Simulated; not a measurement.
A run of the program is set up as follows.

The input input.yaml:

```yaml
crystal:
  lattice:
    - [3.2741286, 0.0, 0.0]
    - [0.0, 3.20993, 0.0]
    - [0.0, 0.0, 3.20993]
  atoms:
    - { symbol: Nb, position: [0.5, 0.5, 0.5] }
    - { symbol: Ir, position: [0.0, 0.0, 0.0] }
hamiltonian:
  xc: pbe
  pseudopotentials: { kind: paw }
kpoints:
  mp_grid: { grid: [8, 8, 8] }
scf:
  occupations: { method: fermi_dirac, width: 0.05 }
output:
  forces: true
  stress: true
  eigenvalues: true
relax:
  f_tol: 0.01
  max_steps: 40
```

Potentials or basis: built-in PAW.

The run is started by

```sh
$ dft run input.yaml --threads 2 --pin off --max-ram 5632MiB --backend cpu --events-out ev --progress --plain --runs-dir out
```

**Question.** What does it give for the band gap on the k mesh?

**Answer.** None (metal or under the smearing width).

Stress tensor (GPa, compression positive):
```
-1.75  0.00  0.00
 0.00 -5.86  0.00
 0.00  0.00 -5.86
```

Caveat: the relaxation stopped at its first step, so nothing moved; the thresholds are loose for stress. The run has no spin-orbit coupling, so splittings on Ir are missing.

Cost: a run of the PBE relaxation behind this (2 atoms in its input) took 0.82 s of wall time on 2 threads of Intel Xeon 6975P-C (Granite Rapids), with a peak memory of 0.38 GiB. The host was shared, so the time is rough. The program was a development build.
